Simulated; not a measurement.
Computed with DFT PBE, scalar-relativistic, plane waves, PAW. All cells share a 420 eV cutoff and Γ-centred k meshes spaced about 0.3 Å⁻¹ or finer (0.25 for metals, 2π included). No spin polarisation.

A search over trial structures of CdSb₂O₄ gave this relaxed cell.

```cif
data_structure
_symmetry_space_group_name_H-M 'P 1'
_symmetry_Int_Tables_number 1
_cell_length_a 7.1649
_cell_length_b 10.0504
_cell_length_c 3.3944
_cell_angle_alpha 90.000
_cell_angle_beta 90.000
_cell_angle_gamma 90.000
_cell_volume 244.44
loop_
_atom_site_label
_atom_site_type_symbol
_atom_site_fract_x
_atom_site_fract_y
_atom_site_fract_z
_atom_site_occupancy
Cd1 Cd 0.50000 0.50000 0.00000 1
Cd2 Cd 0.00000 0.00000 0.00000 1
Sb1 Sb 0.11270 0.70600 0.50000 1
Sb2 Sb 0.88730 0.29400 0.50000 1
Sb3 Sb 0.61270 0.79400 0.50000 1
Sb4 Sb 0.38730 0.20600 0.50000 1
O1 O 0.69600 0.69009 0.00000 1
O2 O 0.30400 0.30991 0.00000 1
O3 O 0.60126 0.36086 0.50000 1
O4 O 0.39874 0.63914 0.50000 1
O5 O 0.19600 0.80991 0.00000 1
O6 O 0.80400 0.19009 0.00000 1
O7 O 0.89874 0.86086 0.50000 1
O8 O 0.10126 0.13914 0.50000 1
```

Question: Does it survive phonon and random-displacement tests?

Answer: As far as tested, yes. The phonons on a 1×1×2 q mesh of the computed 14-atom cell show no imaginary mode. After random moves of the atoms it relaxes back. The optical modes at Γ run from 51 to 523 cm⁻¹ without the long-range field that lifts LO modes in polar insulators, and the highest mode on the mesh lies at 540 cm⁻¹. Cd has 6 O at 2.32–2.37 Å; Sb has 4 O at 2.08–2.18 Å; around O on its first site lie 2 Sb at 2.08 Å and 1 Cd at 2.37 Å; O on its second site has 2 Sb at 2.16–2.18 Å and 2 Cd at 2.32 Å.

These runs have no spin–orbit coupling, which can matter for Sb.

Wall time of the runs, where recorded: PBE cell relaxation (14 atoms), 4.2 min on one thread; PBE phonon run, 19 min on 3 threads. They ran on Intel Xeon 6975P-C (Granite Rapids). Launch command of the longer: `dft run input.yaml --threads 3 --pin off --max-ram 7680MiB --backend cpu --events-out ev --progress --plain --runs-dir out`. This isn't a like-for-like benchmark. The hosts were shared, so the times are rough. The program was a development build.
